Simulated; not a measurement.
## Migration: Na started in the widest void in zincblende BeS, 65 atoms, charge +1

The calculation used DFT, PBEsol, PAW, plane waves.

Command:

```sh
dft run in.yaml --threads 8 --pin off --max-ram 118750MiB --runs-dir r --events-out ev --progress --plain --backend cuda --devices 0, --max-vram 170GiB
```

The input less its lattice and atoms:

```yaml
crystal:
  symmetry: { detect: false }
kpoints:
  mp_grid: { grid: [1, 1, 1], shift: [0.25, 0.25, 0.25] }
hamiltonian:
  xc: pbesol
total_charge: 1
scf:
  occupations: { method: fermi_dirac, width: 0.01 }
neb:
  images: 5
  f_tol: 0.06
  max_iterations: 90
  relax_end_points: true
```

First end, relaxed:

```
Be S Na
1.0
     9.67599    0.00000    0.00000
     0.00000    9.67599    0.00000
     0.00000    0.00000    9.67599
Be S Na
32 32 1
Direct
  0.99963 0.99951 0.00000
  0.99763 0.99753 0.49944
  0.99763 0.49897 0.99801
  0.99740 0.50173 0.50220
  0.49908 0.99753 0.99801
  0.50184 0.99729 0.50220
  0.50184 0.50173 0.99777
  0.51232 0.51219 0.51265
  0.24767 0.24757 0.99756
  0.23791 0.23777 0.51175
  0.25049 0.75195 0.99802
  0.24793 0.75233 0.50224
  0.75206 0.25038 0.99801
  0.75245 0.24782 0.50225
  0.74992 0.74980 0.00019
  0.75223 0.75212 0.49958
  0.24769 0.99710 0.24805
  0.25050 0.99753 0.75242
  0.23792 0.51129 0.23825
  0.24794 0.50178 0.75281
  0.75206 0.99753 0.25087
  0.74992 0.99971 0.75028
  0.75245 0.50178 0.24831
  0.75223 0.49910 0.75259
  0.99719 0.24757 0.24805
  0.99764 0.25039 0.75242
  0.99764 0.75194 0.25087
  0.99980 0.74981 0.75029
  0.51141 0.23778 0.23826
  0.50189 0.24784 0.75282
  0.50189 0.75235 0.24831
  0.49920 0.75212 0.75259
  0.12480 0.12470 0.12518
  0.11933 0.11920 0.63135
  0.11933 0.63087 0.11968
  0.12505 0.62522 0.62569
  0.63097 0.11921 0.11969
  0.62533 0.12496 0.62568
  0.62533 0.62521 0.12543
  0.63140 0.63127 0.63175
  0.37494 0.37482 0.11854
  0.37536 0.37522 0.63250
  0.37518 0.87502 0.12459
  0.37522 0.87511 0.62649
  0.87512 0.37506 0.12458
  0.87523 0.37512 0.62649
  0.87513 0.87499 0.12507
  0.87526 0.87515 0.62602
  0.37495 0.11808 0.37529
  0.37518 0.12410 0.87550
  0.37536 0.63203 0.37567
  0.37522 0.62601 0.87560
  0.87511 0.12409 0.37554
  0.87513 0.12461 0.87548
  0.87524 0.62601 0.37559
  0.87526 0.62555 0.87562
  0.11819 0.37480 0.37528
  0.12421 0.37506 0.87549
  0.12421 0.87501 0.37554
  0.12471 0.87501 0.87549
  0.63215 0.37523 0.37570
  0.62614 0.37511 0.87561
  0.62614 0.87513 0.37559
  0.62566 0.87515 0.87561
  0.37524 0.37514 0.37562
```

The last end differs by the jump below and was relaxed too.

Atom 65 (Na) jumps. The converged band:

```
image  path length (Å)  energy (eV)  x of the mover (Å)  y (Å)  z (Å)
    0             0.00        0.000               3.631  3.630  3.635
    1             0.47        0.291               3.808  3.807  3.457
    2             0.94        1.030               4.052  4.051  3.210
    3             1.41        1.429               4.315  4.314  2.944
    4             1.79        1.225               4.524  4.523  2.733
    5             2.16        0.905               4.706  4.705  2.550
    6             2.54        0.785               4.835  4.834  2.419
```

Highest image (3):

```
Be S Na
1.0
     9.67599    0.00000    0.00000
     0.00000    9.67599    0.00000
     0.00000    0.00000    9.67599
Be S Na
32 32 1
Cartesian
  9.6497 9.6486 9.6726
  0.0108 0.0097 4.8448
  9.6488 4.8245 9.6472
  0.0001 4.8512 4.8535
  4.8256 9.6477 9.6473
  4.8523 9.6750 4.8535
  4.8062 4.8051 9.6264
  4.9331 4.9320 5.0811
  2.3152 2.3141 9.5582
  2.4349 2.4338 4.8228
  2.4189 7.2854 9.6478
  2.3224 7.3703 4.9381
  7.2865 2.4178 9.6478
  7.3714 2.3213 4.9381
  7.2176 7.2165 0.0414
  7.2888 7.2877 4.8412
  2.4043 9.6723 2.4043
  2.4111 0.0090 7.2474
  2.1749 4.9138 2.3233
  2.4068 4.8510 7.2580
  7.2857 9.6486 2.4324
  7.2604 9.6505 7.2830
  7.3103 4.8087 2.4524
  7.2866 4.8253 7.2869
  9.6734 2.4032 2.4043
  0.0101 2.4100 7.2473
  9.6497 7.2846 2.4324
  9.6516 7.2593 7.2829
  4.9150 2.1738 2.3234
  4.8521 2.4057 7.2580
  4.8098 7.3092 2.4525
  4.8264 7.2855 7.2869
  1.1818 1.1807 1.1987
  1.2337 1.2326 6.0303
  1.1349 6.1196 1.1424
  1.1849 6.0620 6.0804
  6.1207 1.1338 1.1425
  6.0631 1.1838 6.0804
  5.9871 5.9860 1.2769
  6.1248 6.1237 6.1329
  3.5144 3.5134 0.9946
  3.6491 3.6480 6.0543
  3.6239 8.4781 1.2035
  3.6338 8.5015 6.0773
  8.4793 3.6228 1.2035
  8.5026 3.6327 6.0773
  8.4450 8.4439 1.2138
  8.4843 8.4832 6.0612
  3.6448 1.2044 3.6168
  3.6330 1.1867 8.4362
  3.5310 6.2665 3.7457
  3.6226 6.0581 8.4618
  8.5011 1.1879 3.6307
  8.4825 1.2025 8.4573
  8.4812 6.0597 3.6435
  8.4455 6.0509 8.4950
  1.2055 3.6437 3.6168
  1.1878 3.6319 8.4362
  1.1890 8.5000 3.6307
  1.2036 8.4814 8.4573
  6.2676 3.5299 3.7457
  6.0592 3.6215 8.4618
  6.0608 8.4801 3.6435
  6.0520 8.4444 8.4950
  4.3154 4.3143 2.9438
```

Q: What are the barriers forward and back?

A: 1.429 eV forward and 0.643 eV back, at the single k point (¼, ¼, ¼) without its symmetry partners and without charge corrections. The two differ because the ends are different sites or relaxed into different distortions; from the lower end the barrier is the larger one. The one k point singles out an axis, so the ends can be distorted along it and jumps that symmetry makes equal can differ. The highest image climbed; that it is a first-order saddle isn't proved.

Time: 16 s of wall time on one NVIDIA GB200 with 8 processor threads, on a host shared with other runs; peak host memory 2.2 GiB.
